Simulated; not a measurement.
CoP:

```xyz
2
Lattice="0.0000 2.3108 2.3108 2.3108 0.0000 2.3108 2.3108 2.3108 0.0000" Properties=species:S:1:pos:R:3 pbc="T T T"
Co    2.3108    2.3108    2.3108
P     0.0000    0.0000    0.0000
```

The cell was built by a generator and needn't be a form met in nature.

Base run:

```yaml
Program: an electronic-structure code
Functional: PBE
Potentials_or_basis: built-in PAW
Cutoff: "420 eV (not typed: the program's choice for these potentials)"
k_mesh: 8 × 8 × 8
Occupations: fermi-dirac, width 0.05 eV
Spin: collinear spin, ferromagnetic start
Starting_moments: "[1.0, 0.0] μB"
Fixed_moment: 1 μB
```

Its results: pressure 3.3 GPa; site moments Co +0.85; P +0.07 μB.

**Question.** The run is repeated on the same cell with these changes: fixed moment from 1 μB to 0.5 μB; moments at the start from [1.0, 0.0] to [0.5, 0.0]. What comes out?

**Answer.** Pressure 0.9 GPa; site moments Co +0.42; P +0.03 μB.

Caveats: the total moment is fixed, so each spin has its own Fermi level; a cell with one magnetic atom can't hold antiferromagnetic order, which such compounds often take; the thresholds are loose for stress.

Timing: two timed runs behind this (PBE single point; inputs of 2 atoms) took 1.2 s of wall time each, on 2 threads of Arm Neoverse V1. Launch command: `dft run input.yaml --threads 2 --pin off --max-ram 5632MiB --backend cpu --events-out ev --progress --plain --runs-dir out`. The hosts were shared, so the times are rough. The program was a development build.
